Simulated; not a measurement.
## The 2H-WSe2 monolayer under a gate

Wanted: Fermi level and gate voltage of the 2H-WSe2 monolayer as it is charged.

Method: plane-wave DFT, PBE-D3(BJ), built-in PAW (set soft_1); PAW set soft_1, in the first sound run; inputs show where later runs differ.

### Step 1. Set-up

The cell holds 3 atoms: 2 Se and 1 W. Its edges and angles: a = 3.320 Å, b = 3.320 Å, c = 38.440 Å, α = 90.0°, β = 90.0°, γ = 120.0°. Vacuum lies along c.

### Step 2. Relaxing the slab

The starting cell is a guess, so the in-plane lattice and the atoms are relaxed first, with the slab cut off from its images along the normal.

Contents of input.yaml:

```yaml
crystal:
  lattice:
    - [3.32, 0.0, 0.0]
    - [-1.66, 2.8752043406, 0.0]
    - [0.0, 0.0, 38.4403479359]
  atoms:
    - { symbol: Se, position: [0.3333333333, 0.6666666667, 0.4513486722] }
    - { symbol: W, position: [0.0, 0.0, 0.5] }
    - { symbol: Se, position: [0.3333333333, 0.6666666667, 0.5486513278] }
  periodic: [true, true, false]
kpoints:
  mp_grid: { grid: [12, 12, 1] }
hamiltonian:
  xc: pbe
  dispersion: d3bj
  pseudopotentials: { kind: paw, paw: { folder: soft_1 } }
scf:
  occupations: { method: fermi_dirac, width: 0.05 }
  convergence: { dr2_threshold: 1.0e-09 }
relax:
  f_tol: 0.004
  max_steps: 90
  cell: {}
output:
  write_potential: true
  write_density: true
  volumetric_format: npy
```

On the command line:

```sh
> dft run input.yaml --threads 4 --pin off --max-ram 16384MiB --backend cpu --events-out ev --progress --plain --runs-dir out
```

Numbers of over 12 decimals in the logs are rounded to 6 here.

What it wrote:

```text
Warning: relax.cell: scf.convergence.dr2_threshold = 1e-9 eV is looser than the 1.58900694139e-10 eV advised for a relaxation that steers and ends on the stress (1e-10 eV for each atom of the cell: 3, times the square of relax.cell.stress_2d_tol = 0.05 N/m over 13.7 Å (the atoms' height at the walk's start and 5 Å past either face), 3.639e-2 GPa, over a crystal's default 0.05). What an SCF threshold leaves in a stress goes as its square root, and in the free energy as the threshold itself, and one threshold admits the most on a small cell: [figures from the program's tests cut] Set scf.convergence.dr2_threshold to 1.58900694139e-10 eV or tighter. [rest of the remark cut]
Engine: dft, aarch64-unknown-linux-gnu
Pseudopotentials: kind: paw
Pseudopotential: Se, paw, valence charge 16, recommended cutoff 420 eV (normal), soft_1/Se.paw
Pseudopotential: W, paw, valence charge 14, recommended cutoff 420 eV (normal), soft_1/W.paw
Functional definition: PBE
  parameter kappa = 0.804
  parameter beta = 0.066725
  exchange = pbe_x(kappa = kappa, mu = beta*pi^2/3)
  correlation = pbe_c(beta = beta)
Crystal: 3 atoms, lattice volume = 366.939 Å³
Basis set: ecut = 420 eV, 7293 PW (Γ), exchange–correlation on 48×48×540 points (8 copies of the dense FFT grid, shifted against one another)
Bands: 28, of which v1, the nominal top of the filled ones, is band 23 counted from 1 (22 counted from 0)
Symmetry: 12 space group operations
Space group: P-6m2 (ITA 187), of the structure as read, at distance tolerance 7.2e-5 Å
k-points: 19 of 144 (time reversal used)
Non-local potential: Se, projectors of the file, l = 0: 2, l = 1: 2, l = 2: 3, l = 3: 1
Non-local potential: W, projectors of the file, l = 0: 3, l = 1: 2, l = 2: 2, l = 3: 1
PAW form: soft (Blöchl's): semilocal exchange-correlation on the pseudo side does not see the compensation charge
PAW one-centre angular grid: Se, 590 points (default); XC on 64 Gauss nodes
PAW one-centre angular grid: W, 590 points (default); XC on 64 Gauss nodes
Initial density: superposition of atomic densities (neutral atoms: chi_scale 0, normalization atom)
Initial wavefunctions: pseudopotential atomic-orbital guess
Functional: x = pbe(κ = 0.804, μ = 0.219515), c = pbe(β = 0.066725)
iter 1 solved again at ethr=2.35e-3 eV; its pass at ethr=3.10e-3 eV (dr2=1.08e0 eV) is discarded
SCF iter   1: F=—  HF=-21326.514927 eV  |F-HF|=—  |Δ(HF+E_count)|=         —  Δρ=1.43e-2  dr2=1.07e0  ethr=2.35e-3  ⟨swp⟩=1.8  Hψ=4374  notcnv=0
preconditioner: auto → Resta (q_TF=auto, 1.930 Å⁻¹)  ε∞=2.0  [insulator: Δε(μ)=1.203 eV  Ē_g=8.206 eV  σ=0.050 eV  W_gap=1.00  n_scr=22 (ndim 8)  ℏωp=8.2 eV  f_vac=0.797  D(μ)=0.00/eV (n_scr^D=0)  ε∞_Penn≈2.0  vacuum switching on, ρ_ref=4.9e-3 e/Å³]
SCF iter   2: F=—  HF=-21326.226059 eV  |F-HF|=—  |Δ(HF+E_count)|=   2.89e-1  Δρ=5.87e-3  dr2=1.44e-1  ethr=2.33e-3  ⟨swp⟩=3.5  Hψ=1002  notcnv=0
SCF iter   3: F=—  HF=-21326.234145 eV  |F-HF|=—  |Δ(HF+E_count)|=   8.09e-3  Δρ=5.00e-3  dr2=3.18e-1  ethr=3.13e-4  ⟨swp⟩=4.6  Hψ=1147  notcnv=0  defer=1
SCF iter   4: F=—  HF=-21326.200192 eV  |F-HF|=—  |Δ(HF+E_count)|=   3.40e-2  Δρ=1.77e-3  dr2=1.84e-2  ethr=3.13e-4  ⟨swp⟩=3.4  Hψ=957  notcnv=0  defer=6
SCF iter   5: F=—  HF=-21326.198632 eV  |F-HF|=—  |Δ(HF+E_count)|=   1.56e-3  Δρ=3.97e-4  dr2=4.23e-4  ethr=3.99e-5  ⟨swp⟩=2.5  Hψ=877  notcnv=0  defer=7
SCF iter   6: F=—  HF=-21326.198794 eV  |F-HF|=—  |Δ(HF+E_count)|=   1.62e-4  Δρ=1.39e-4  dr2=3.62e-5  ethr=9.20e-7  ⟨swp⟩=3.1  Hψ=1132  notcnv=0  defer=7
SCF iter   7: F=—  HF=-21326.198808 eV  |F-HF|=—  |Δ(HF+E_count)|=   1.37e-5  Δρ=2.21e-5  dr2=2.54e-6  ethr=7.88e-8  ⟨swp⟩=4.1  Hψ=1243  notcnv=0  defer=7
SCF iter   8: F=—  HF=-21326.198745 eV  |F-HF|=—  |Δ(HF+E_count)|=   6.33e-5  Δρ=5.40e-6  dr2=1.16e-7  ethr=5.52e-9  ⟨swp⟩=2.5  Hψ=710  notcnv=0  defer=7
SCF iter   9: F=—  HF=-21326.198745 eV  |F-HF|=—  |Δ(HF+E_count)|=   1.18e-7  Δρ=7.84e-7  dr2=1.78e-9  ethr=2.53e-10  ⟨swp⟩=3.1  Hψ=984  notcnv=0  defer=7
SCF iter  10: F=-21326.198745 eV  HF=-21326.198745 eV  |F-HF|=5.35e-10  |Δ(HF+E_count)|=   4.19e-9  Δρ=1.37e-7  dr2=5.61e-11  ethr=2.17e-12  ⟨swp⟩=12.8  Hψ=4049  notcnv=0
SCF 1 converged in 10 iterations: F = -21326.198745 eV  dr2 = 5.61e-11
  greatest PAW one-centre occupation: 1.000 electrons in one spin orbital (limit 2), on the Se atom at site 0 (counted from 0), in its partial waves of l = 2
relax step   1: F+E_penalty+E_count = -21326.19874469 eV  Δ(F+E_penalty+E_count) = +0.000e0 eV  max|allowed force component| = 2.619e0 eV/Å  Δτ_max = 0.0000 Å  P = -6.564 N/m  Ω = 366.939 Å³  fix = [c, alpha, beta]  reactions: c -0.000 N/m  (10 SCF iters, accepted)
Crystal: 3 atoms, lattice volume = 363.291 Å³
Basis set: ecut = 420 eV, 7245 PW (Γ), exchange–correlation on 48×48×540 points (8 copies of the dense FFT grid, shifted against one another)
Initial density: handed on by an earlier stage of this run
Initial wavefunctions: those handed on with the density
iter 1 solved again at ethr=6.64e-4 eV; its pass at ethr=3.10e-3 eV (dr2=3.05e-1 eV) is discarded
SCF iter   1: F=—  HF=-21326.825421 eV  |F-HF|=—  |Δ(HF+E_count)|=         —  Δρ=6.71e-3  dr2=3.08e-1  ethr=6.64e-4  ⟨swp⟩=1.9  Hψ=3531  notcnv=0
preconditioner: auto → Resta (q_TF=auto, 1.933 Å⁻¹)  ε∞=1.9  [insulator: Δε(μ)=1.485 eV  Ē_g=8.713 eV  σ=0.050 eV  W_gap=1.00  n_scr=22 (ndim 8)  ℏωp=8.3 eV  f_vac=0.814  D(μ)=0.00/eV (n_scr^D=0)  ε∞_Penn≈1.9  vacuum switching on, ρ_ref=5.5e-3 e/Å³]
SCF iter   2: F=—  HF=-21326.825066 eV  |F-HF|=—  |Δ(HF+E_count)|=   3.55e-4  Δρ=5.25e-3  dr2=3.47e-1  ethr=6.64e-4  ⟨swp⟩=3.9  Hψ=1060  notcnv=0
SCF iter   3: F=—  HF=-21326.777166 eV  |F-HF|=—  |Δ(HF+E_count)|=   4.79e-2  Δρ=2.14e-3  dr2=1.46e-2  ethr=6.64e-4  ⟨swp⟩=3.5  Hψ=995  notcnv=0  defer=5
SCF iter   4: F=—  HF=-21326.774480 eV  |F-HF|=—  |Δ(HF+E_count)|=   2.69e-3  Δρ=4.92e-4  dr2=4.05e-4  ethr=3.18e-5  ⟨swp⟩=3.5  Hψ=1016  notcnv=0  defer=6
SCF iter   5: F=—  HF=-21326.774555 eV  |F-HF|=—  |Δ(HF+E_count)|=   7.53e-5  Δρ=1.36e-4  dr2=4.70e-5  ethr=8.80e-7  ⟨swp⟩=3.7  Hψ=1058  notcnv=0  defer=6
SCF iter   6: F=—  HF=-21326.774560 eV  |F-HF|=—  |Δ(HF+E_count)|=   5.23e-6  Δρ=2.71e-5  dr2=5.77e-6  ethr=1.02e-7  ⟨swp⟩=3.6  Hψ=1005  notcnv=0  defer=6
SCF iter   7: F=—  HF=-21326.774563 eV  |F-HF|=—  |Δ(HF+E_count)|=   2.75e-6  Δρ=6.34e-6  dr2=2.07e-7  ethr=1.25e-8  ⟨swp⟩=3.0  Hψ=816  notcnv=0  defer=6
SCF iter   8: F=—  HF=-21326.774492 eV  |F-HF|=—  |Δ(HF+E_count)|=   7.05e-5  Δρ=1.64e-6  dr2=1.39e-8  ethr=4.50e-10  ⟨swp⟩=3.7  Hψ=1209  notcnv=0  defer=6
SCF iter   9: F=-21326.774492 eV  HF=-21326.774492 eV  |F-HF|=2.15e-9  |Δ(HF+E_count)|=   1.52e-8  Δρ=4.27e-7  dr2=5.63e-10  ethr=2.17e-12  ⟨swp⟩=11.6  Hψ=4754  notcnv=0
SCF 2 converged in 9 iterations: F = -21326.774492 eV  dr2 = 5.63e-10
  greatest PAW one-centre occupation: 1.000 electrons in one spin orbital (limit 2), on the Se atom at site 2 (counted from 0), in its partial waves of l = 2
relax step   2: F+E_penalty+E_count = -21326.77449236 eV  Δ(F+E_penalty+E_count) = -5.757e-1 eV  max|allowed force component| = 8.031e-2 eV/Å  Δτ_max = 0.1968 Å  P = -0.634 N/m  Ω = 363.291 Å³  energy of the carried Pulay correction = +1.097e-4 eV  fix = [c, alpha, beta]  reactions: c -0.000 N/m  (9 SCF iters, accepted)
Crystal: 3 atoms, lattice volume = 362.915 Å³
Basis set: ecut = 420 eV, 7233 PW (Γ), exchange–correlation on 48×48×540 points (8 copies of the dense FFT grid, shifted against one another)
iter 1 solved again at ethr=1.06e-7 eV; its pass at ethr=3.10e-3 eV (dr2=4.89e-5 eV) is discarded
SCF iter   1: F=—  HF=-21326.775366 eV  |F-HF|=—  |Δ(HF+E_count)|=         —  Δρ=1.13e-4  dr2=4.56e-5  ethr=1.06e-7  ⟨swp⟩=4.5  Hψ=3528  notcnv=0
preconditioner: auto → Resta (q_TF=auto, 1.934 Å⁻¹)  ε∞=1.9  [insulator: Δε(μ)=1.607 eV  Ē_g=8.779 eV  σ=0.050 eV  W_gap=1.00  n_scr=22 (ndim 8)  ℏωp=8.3 eV  f_vac=0.811  D(μ)=0.00/eV (n_scr^D=0)  ε∞_Penn≈1.9  vacuum switching on, ρ_ref=5.6e-3 e/Å³]
SCF iter   2: F=—  HF=-21326.775365 eV  |F-HF|=—  |Δ(HF+E_count)|=   4.61e-7  Δρ=5.47e-5  dr2=2.43e-5  ethr=9.91e-8  ⟨swp⟩=2.8  Hψ=797  notcnv=0
SCF iter   3: F=—  HF=-21326.775362 eV  |F-HF|=—  |Δ(HF+E_count)|=   3.16e-6  Δρ=4.19e-5  dr2=1.25e-5  ethr=5.28e-8  ⟨swp⟩=2.9  Hψ=825  notcnv=0
SCF iter   4: F=—  HF=-21326.775363 eV  |F-HF|=—  |Δ(HF+E_count)|=   9.79e-7  Δρ=1.29e-5  dr2=4.41e-7  ethr=2.72e-8  ⟨swp⟩=2.7  Hψ=709  notcnv=0
SCF iter   5: F=—  HF=-21326.775295 eV  |F-HF|=—  |Δ(HF+E_count)|=   6.77e-5  Δρ=2.63e-6  dr2=2.48e-8  ethr=9.60e-10  ⟨swp⟩=3.7  Hψ=1121  notcnv=0
SCF iter   6: F=-21326.775295 eV  HF=-21326.775295 eV  |F-HF|=4.09e-9  |Δ(HF+E_count)|=   1.81e-8  Δρ=3.33e-7  dr2=5.90e-10  ethr=2.17e-12  ⟨swp⟩=10.8  Hψ=4664  notcnv=0
SCF 3 converged in 6 iterations: F = -21326.775295 eV  dr2 = 5.90e-10
relax step   3: F+E_penalty+E_count = -21326.77529548 eV  Δ(F+E_penalty+E_count) = -8.031e-4 eV  max|allowed force component| = 2.765e-2 eV/Å  Δτ_max = 0.0037 Å  P = -0.669 N/m  Ω = 362.915 Å³  energy of the carried Pulay correction = +1.211e-4 eV  fix = [c, alpha, beta]  reactions: c -0.000 N/m  (6 SCF iters, accepted)
[...]
relax step   4: F+E_penalty+E_count = -21326.77758704 eV  Δ(F+E_penalty+E_count) = -2.292e-3 eV  max|allowed force component| = 3.087e-3 eV/Å  Δτ_max = 0.0078 Å  P = +0.042 N/m  Ω = 359.145 Å³  energy of the carried Pulay correction = +2.357e-4 eV  fix = [c, alpha, beta]  reactions: c +0.000 N/m  (7 SCF iters, accepted)
Initial wavefunctions: pseudopotential atomic-orbital guess (no wavefunctions were taken with the density)
iter 1 solved again at ethr=3.35e-7 eV; its pass at ethr=3.10e-3 eV (dr2=1.54e-4 eV) is discarded
SCF iter   1: F=—  HF=-21326.777344 eV  |F-HF|=—  |Δ(HF+E_count)|=         —  Δρ=1.49e-5  dr2=1.31e-7  ethr=3.35e-7  ⟨swp⟩=6.7  Hψ=5960  notcnv=0
eigensolver tolerance schedule: the retry pair's looser diagonalisation over-reported the residual by 1171.56 of it (diagonalisation noise at 0.15 of the residual, at the tolerance the schedule requests for it); recorded, not acted on — ethr = c·dr2/N_el stays at c = 1.0e-1
preconditioner: auto → Resta (q_TF=auto, 1.937 Å⁻¹)  ε∞=1.9  [insulator: Δε(μ)=1.652 eV  Ē_g=8.810 eV  σ=0.050 eV  W_gap=1.00  n_scr=22 (ndim 8)  ℏωp=8.3 eV  f_vac=0.811  D(μ)=0.00/eV (n_scr^D=0)  ε∞_Penn≈1.9  vacuum switching on, ρ_ref=5.6e-3 e/Å³]
SCF iter   2: F=—  HF=-21326.777286 eV  |F-HF|=—  |Δ(HF+E_count)|=   5.73e-5  Δρ=7.62e-6  dr2=3.53e-8  ethr=2.86e-10  ⟨swp⟩=4.6  Hψ=1346  notcnv=0
SCF iter   3: F=—  HF=-21326.777286 eV  |F-HF|=—  |Δ(HF+E_count)|=   3.45e-8  Δρ=1.64e-6  dr2=2.34e-8  ethr=7.68e-11  ⟨swp⟩=3.1  Hψ=1147  notcnv=0
SCF iter   4: F=—  HF=-21326.777286 eV  |F-HF|=—  |Δ(HF+E_count)|=   2.45e-9  Δρ=7.51e-7  dr2=4.97e-9  ethr=5.08e-11  ⟨swp⟩=3.1  Hψ=828  notcnv=0
SCF iter   5: F=-21326.777286 eV  HF=-21326.777286 eV  |F-HF|=6.18e-11  |Δ(HF+E_count)|=  4.44e-10  Δρ=2.06e-7  dr2=1.97e-10  ethr=2.17e-12  ⟨swp⟩=15.1  Hψ=4610  notcnv=0
SCF 5 converged in 5 iterations: F = -21326.777286 eV  dr2 = 1.97e-10
relax step   5: F+E_penalty+E_count = -21326.77728641 eV  Δ(F+E_penalty+E_count) = +3.006e-4 eV  max|allowed force component| = 3.246e-3 eV/Å  Δτ_max = 0.0000 Å  P = +0.047 N/m  Ω = 359.145 Å³  fix = [c, alpha, beta]  reactions: c +0.000 N/m  stress off target by 4.69e-2 N/m on what of the cell is left free  SCF on the basis re-selected at this cell (its energy is not comparable with the rows above)  (5 SCF iters)
basis re-selected at this cell: Δ(F+E_penalty+E_count) = +3.006e-4 eV, ΔP = +0.005 N/m vs the last step (what re-selecting the basis moved, of the pressure what is left beyond the Pulay correction that the steps carried, after the strain that the cell walked since its last selection, with what the two solves' SCF thresholds leave and, on support functions, any second-order correction that the steps lacked; it is no m [...]
SCF converged after 5 iterations
Free energy (F): -21326.777286 eV
Harris-Foulkes:  -21326.777286 eV  (|F-HF|=6.18e-11)
Internal energy: -21326.777286 eV  (E = F + TS)
E sigma→0 (E₀):  -21326.777286 eV
Fermi energy:    -4.263843 eV
--- Per-component energies (eV) ---
  E_band       = -1655.622819
  E_kinetic    = 644.231717
  E_local      = -167562.834151  (includes V_loc(G=0)·N_el)
  E_nonlocal   = -733.821937
  E_hartree    = 83473.783445
  E_xc         = -438.542008
  E_vxc        = -413.035647  (∫ρ·V_xc dr)
  E_paw        = -12837.527583  (= ΣΔE_a)
  E_vpaw       = -537.727570  (= ΣTr[D̂ρ^β])
  E_aug_tail   = -0.000613  (compensation charges beyond the density's cutoff)
  E_ewald      = 76128.945889
  E_disp       = -1.012045  (pairwise vdW)
  E_smearing   = -0.000000  (= −TS)
  E_closure    = 0.000000  (closes the sum)
  Σ components = -21326.777286   (vs F -21326.777286, Δ=0.00e0)
--- Forces (eV/Å), atoms counted from 1 ---
  atom   1  Se    -0.00000000    -0.00000000    -0.00324606
  atom   2  W      0.00000000     0.00000000     0.00000000
  atom   3  Se    -0.00000000    -0.00000000     0.00324606
  max |Σ_I F_I| component: 1.11e-16 eV/Å
--- 2D stress c σ (N/m, compression-positive) ---
        0.046867      -0.000000      -0.000000
       -0.000000       0.046867      -0.000000
       -0.000000      -0.000000       0.000000
  P = ½ c Tr σ = 0.0469 N/m
--- Band table (eV; the first three rows and the last of 19) ---
  k-point 0: bands = [... 19 lower, -7.3225, -6.2216, -6.2216, -5.4851, -2.0618, -2.0618, -1.9107, -1.9107, ... 1 higher]
  k-point 1: bands = [... 19 lower, -7.2503, -6.4009, -6.2102, -5.5087, -2.3740, -2.3055, -2.0469, -1.8812, ... 1 higher]
  k-point 2: bands = [... 19 lower, -6.9671, -6.8199, -6.3940, -5.6650, -2.9773, -2.5009, -2.3525, -1.4796, ... 1 higher]
  k-point 18: bands = [... 19 lower, -8.8010, -8.3910, -7.4622, -5.0555, -3.3791, -2.2804, -1.5265, -0.0500, ... 1 higher]
  the weakly bound empty levels are not read free of the cell's end (no_gap_told)
--- Relaxed structure (4 steps of the walk, 4 accepted, 1 SCFs on fresh bases) ---
  F+E_penalty+E_count = -21326.77728641 eV   max|allowed force component| = 3.246e-3 eV/Å   (the final SCF, on the basis selected at the relaxed cell)
  cell:  # Å, volume = 359.1447 Å³
    - [3.284549, -1.9679098169143933e-18, 0]
    - [-1.642275, 2.844503, 0]
    - [0, 0, 38.4403479359]
  atoms:
    - { symbol: Se, position: [0.333333, 0.666667, 0.456171] }
    - { symbol: W, position: [0, -2.8783559898885975e-17, 0.500000] }
    - { symbol: Se, position: [0.333333, 0.666667, 0.543829] }
```

The job ended after 24 s (4 threads of Arm Neoverse V1, shared host; peak memory 0.71 GiB).

The steps of the relaxation:

| step | energy less that of the first step (eV) | largest force component (eV/Å) | volume (Å³) |
| --- | --- | --- | --- |
| 1 | 0.0000 | 2.6190 | 366.94 |
| 2 | -0.5757 | 0.0803 | 363.29 |
| 3 | -0.5765 | 0.0277 | 362.92 |
| 4 | -0.5788 | 0.0031 | 359.14 |
| 5* | -0.5785 | 0.0032 | 359.14 |

Relaxation steps marked * repeat the geometry before them on a plane-wave basis chosen anew for their cell, so energy and pressure can jump there.

Forces are held to the 12 operations that the run works with; a distortion that breaks them can't arise in this run.

| cell as run | before | after | change |
| --- | --- | --- | --- |
| a (Å) | 3.320 | 3.285 | -1.1 % |
| b (Å) | 3.320 | 3.285 | -1.1 % |

The atoms that moved most (Å, along periodic axes as changes of fractional coordinates times the final cell, across vacuum about the mean position):

| atom | dx | dy | dz | length |
| --- | --- | --- | --- | --- |
| Se1 | 0.000 | 0.000 | 0.185 | 0.185 |
| Se3 | 0.000 | 0.000 | -0.185 | 0.185 |

Final coordinates:

```cif
data_structure
_symmetry_space_group_name_H-M 'P 1'
_symmetry_Int_Tables_number 1
_cell_length_a 3.2845
_cell_length_b 3.2845
_cell_length_c 38.4403
_cell_angle_alpha 90.000
_cell_angle_beta 90.000
_cell_angle_gamma 120.000
_cell_volume 359.14
loop_
_atom_site_label
_atom_site_type_symbol
_atom_site_fract_x
_atom_site_fract_y
_atom_site_fract_z
_atom_site_occupancy
Se1 Se 0.33333 0.66667 0.45617 1
W2 W 0.00000 0.00000 0.50000 1
Se3 Se 0.33333 0.66667 0.54383 1
```

The lattice constant a goes from 3.320 to 3.285 Å.

[end of part 1 of 3]

[Logs are printed without paths, hosts, clocks, repeated set-up lines and the standing remarks that a program may print on its own settings, such as how far it seeks lower states.]

[Hosts, paths, dates, database ids (printed as entryN), source tags and the programs' standing remarks are cut or masked in the printed files.]

[Maps of the electrostatic potential energy from the program leave out the sawtooth potential of an applied field or a dipole correction, so their vacuum need not be flat; planar profiles and work functions include it.]
